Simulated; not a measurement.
## CdI2-type RuAs₂

Level of theory: DFT, PBE with spin–orbit coupling, two-component spinors; plane waves to 420 eV with PAW datasets, 12×12×6 k-mesh, Gaussian smearing of 0.05 eV; PAW files: the program's generated set soft_2.

```cif
data_structure
_symmetry_space_group_name_H-M 'P-3m1'
_symmetry_Int_Tables_number 164
_cell_length_a 3.2604
_cell_length_b 3.2604
_cell_length_c 5.5680
_cell_angle_alpha 90.000
_cell_angle_beta 90.000
_cell_angle_gamma 120.000
_cell_volume 51.26
loop_
_atom_site_label
_atom_site_type_symbol
_atom_site_symmetry_multiplicity
_atom_site_Wyckoff_symbol
_atom_site_fract_x
_atom_site_fract_y
_atom_site_fract_z
_atom_site_occupancy
Ru1 Ru 1 a 0.00000 0.00000 0.00000 1
As1 As 2 d 0.33333 0.66667 0.30170 1
```

This is a trial structure; measured cells of the compound in the Crystallography Open Database are in space group Pnnm.

The pressure at this geometry is 0.1 GPa.

Q: Which orbitals carry the states at the Fermi level, and how many states are there?

A: Within 0.1 eV of it: Ru 4d 57 %, As 4p 37 % (shares among the projected shells; no valence p shell of Ru is among them). The Fermi level sits on a steep edge: the density of states is 1.3, 1.6 and 3.1 states/eV per cell at −0.1, 0 and +0.1 eV.

Density of states (tetrahedra, averaged over 0.5 eV; states/eV per cell of 3 atoms; energy in eV from the Fermi level):

| E (eV) | DOS |
| --- | --- |
| -6.60 | 0.31 |
| -6.10 | 1.05 |
| -5.60 | 2.60 |
| -5.10 | 1.97 |
| -4.60 | 1.00 |
| -4.10 | 1.31 |
| -3.60 | 3.65 |
| -3.10 | 4.30 |
| -2.60 | 2.92 |
| -2.10 | 2.15 |
| -1.60 | 2.22 |
| -1.10 | 1.00 |
| -0.60 | 2.26 |
| -0.10 | 1.99 |
| 0.40 | 2.14 |
| 0.90 | 1.87 |
| 1.40 | 1.46 |
| 1.90 | 1.28 |
| 2.40 | 1.99 |
| 2.90 | 1.47 |
| 3.40 | 1.59 |
| 3.90 | 1.52 |

Wall times with 3 atoms in the input: PBE single point, 22 s; PBE single point with spin-orbit coupling, 31 s. They ran on 2 threads of Arm Neoverse V2. Launch command: `dft run input.yaml --threads 2 --pin off --max-ram 2662MiB --backend cpu --events-out ev --progress --plain --runs-dir out`. This isn't a like-for-like benchmark. The hosts were shared, so the times are rough. The program was a development build.
